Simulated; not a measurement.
Input

```yaml
crystal:
  lattice:
    - [3.9458961934, 0.0, 0.0]
    - [0.0, 3.9458961934, 0.0]
    - [0.0, 0.0, 3.9458961934]
  atoms:
    - { symbol: Sr, position: [0.0, 0.0, 0.0] }
hamiltonian:
  xc: revpbe
  pseudopotentials:
    kind: paw
    paw:
      Sr: "pseudopotentials/Sr.paw"
basis:
  ecutwfc: 420
  fft_grid_basis: typed
kpoints:
  mp_grid: { grid: [13, 13, 13], shift: [0, 0, 0] }
magnetization:
  spin_polarized: false
scf:
  occupations: { method: fermi_dirac, width: 0.1 }
```

Terminal output

```
Engine: dft, aarch64-unknown-linux-gnu
Pseudopotentials: kind: paw
Pseudopotential: Sr, paw, valence charge 10, recommended cutoff 420 eV (normal) 
Functional definition: revPBE
  parameter kappa = 1.245
  parameter beta = 0.06672455060314922
  exchange = pbe_x(kappa = kappa, mu = beta*pi^2/3)
  correlation = pbe_c(beta = beta)
Crystal: 1 atoms, lattice volume = 61.438 Å³
Basis set: ecut = 420 eV, 1213 PW (Γ)
Bands: 9, of which v1, the nominal top of the filled ones, is band 5 counted from 1 (4 counted from 0)
Symmetry: 48 space group operations
Space group: Pm-3m (ITA 221), of the structure as read, at distance tolerance 3.9e-5 Å
k-points: 84 of 2197
Non-local potential: Sr, projectors of the file, l = 0: 3, l = 1: 2, l = 2: 2
PAW form: soft (Blöchl's): semilocal exchange-correlation on the pseudo side does not see the compensation charge
PAW frozen core: Sr, regenerated for the run's functional, and the local potential with it (the file was generated under x = pbe(κ = 0.804, μ = 0.2195149727645171), c = pbe(β = 0.06672455060314922))
PAW one-centre angular grid: Sr, 110 points (default); XC on 64 Gauss nodes
Initial density: superposition of atomic densities (neutral atoms: chi_scale 0, normalization atom), corrected by the library's trained network
Initial wavefunctions: pseudopotential atomic-orbital guess
Functional: x = revpbe(κ = 1.245, μ = 0.2195149727645171), c = pbe(β = 0.06672455060314922)
SCF iter   1: F=—  HF=-3548.705724 eV  |F-HF|=—  |Δ(HF+E_count)|=         —  Δρ=2.05e-3  dr2=4.88e-3  ethr=1.77e-3  ⟨swp⟩=7.4  Hψ=6717  notcnv=0
SCF iter   2: F=—  HF=-3548.706963 eV  |F-HF|=—  |Δ(HF+E_count)|=   1.24e-3  Δρ=1.56e-3  dr2=2.97e-3  ethr=4.88e-5  ⟨swp⟩=2.0  Hψ=1657  notcnv=0
SCF iter   3: F=—  HF=-3548.707526 eV  |F-HF|=—  |Δ(HF+E_count)|=   5.63e-4  Δρ=5.47e-4  dr2=4.83e-4  ethr=2.97e-5  ⟨swp⟩=1.0  Hψ=756  notcnv=0
SCF iter   4: F=—  HF=-3548.707519 eV  |F-HF|=—  |Δ(HF+E_count)|=   6.65e-6  Δρ=1.67e-4  dr2=5.86e-6  ethr=4.83e-6  ⟨swp⟩=1.9  Hψ=856  notcnv=0
SCF iter   5: F=—  HF=-3548.707523 eV  |F-HF|=—  |Δ(HF+E_count)|=   3.51e-6  Δρ=3.08e-5  dr2=3.65e-7  ethr=5.86e-8  ⟨swp⟩=2.2  Hψ=1190  notcnv=0
SCF iter   6: F=-3548.707523 eV  HF=-3548.707523 eV  |F-HF|=1.25e-9  |Δ(HF+E_count)|=   9.76e-8  Δρ=4.62e-6  dr2=6.49e-9  ethr=1.00e-9  ⟨swp⟩=3.0  Hψ=1795  notcnv=0
SCF 1 converged in 6 iterations: F = -3548.707523 eV  dr2 = 6.49e-9
SCF converged after 6 iterations
Free energy (F): -3548.707523 eV
Harris-Foulkes:  -3548.707523 eV  (|F-HF|=1.25e-9)
Internal energy: -3548.663403 eV  (E = F + TS)
E sigma→0 (E₀):  -3548.685463 eV
Entropy (-TS):   -0.044120 eV (-44.120 meV/atom)
Fermi energy:    4.285984 eV
--- Per-component energies (eV) ---
  E_band       = -146.723560
  E_kinetic    = 241.128409
  E_local      = -816.359764  (includes V_loc(G=0)·N_el)
  E_nonlocal   = 201.928250
  E_hartree    = 212.819711
  E_xc         = -171.372758
  E_vxc        = -158.920360  (∫ρ·V_xc dr)
  E_paw        = -2699.055859  (= ΣΔE_a)
  E_vpaw       = -40.140128  (= ΣTr[D̂ρ^β])
  E_aug_tail   = -0.000001  (compensation charges beyond the density's cutoff)
  E_ewald      = -517.703404
  E_core_change = -0.047986  (= ΣΔE_core)
  E_smearing   = -0.044120  (= −TS)
  E_closure    = 0.000000  (closes the sum)
  Σ components = -3548.707523   (vs F -3548.707523, Δ=0.00e0)
```

Timing: the run behind this took 1.4 s (wall time) on 2 threads (processor not recorded). The program was a development build.
